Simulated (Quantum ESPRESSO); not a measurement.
BeAl5N:

```
CELL_PARAMETERS angstrom
3.84376 0.00000 0.00000
0.00000 3.84376 0.00000
0.00000 0.00000 6.17540
ATOMIC_POSITIONS crystal
Be 0.00000 0.00000 0.50000
Al 0.50000 0.50000 0.00000
Al 0.00000 0.50000 0.69300
Al 0.50000 0.00000 0.30700
Al 0.00000 0.50000 0.30700
Al 0.50000 0.00000 0.69300
N 0.00000 0.00000 0.00000
```

The cell was built by a generator and needn't be a form met in nature.

Base run:

| Quantity | Value |
| --- | --- |
| Program | Quantum ESPRESSO 7.5 |
| Functional | PBE |
| Potentials or basis | SSSP 1.3 efficiency PBE |
| Cutoff | 816 eV |
| Density cutoff | 6531 eV |
| k mesh | 7 × 7 × 5 |
| Occupations | fermi-dirac, width 0.05 eV |
| Spin | no spin polarisation |

Its results: band gap on the k mesh none (metal or under the smearing width); pressure 13.6 GPa; largest force 2.475 eV/Å.

Task: The run is repeated on the same cell with these changes: functional from PBE to optB88-vdW; occupations from fermi-dirac, width 0.05 eV to fermi-dirac, width 0.136 eV. What comes out?

Result: Band gap on the k mesh none (metal or under the smearing width); pressure 14.4 GPa; largest force 2.447 eV/Å.

Caveats: forces of over 1 eV/Å show positions far from the minimum, so gaps and moduli don't describe the material at rest (some runs); the potentials were made for another functional, which shifts forces and pressure (some runs).

Not every run made on this cell is shown here.

Wall time of the runs with 7 atoms in the input: PBE single point, 36 s; optB88-vdW single point, 94 s. They ran on one thread of AMD EPYC 9R45 (Zen 5). Each time covers all that its run computed. The hosts were shared with other jobs.
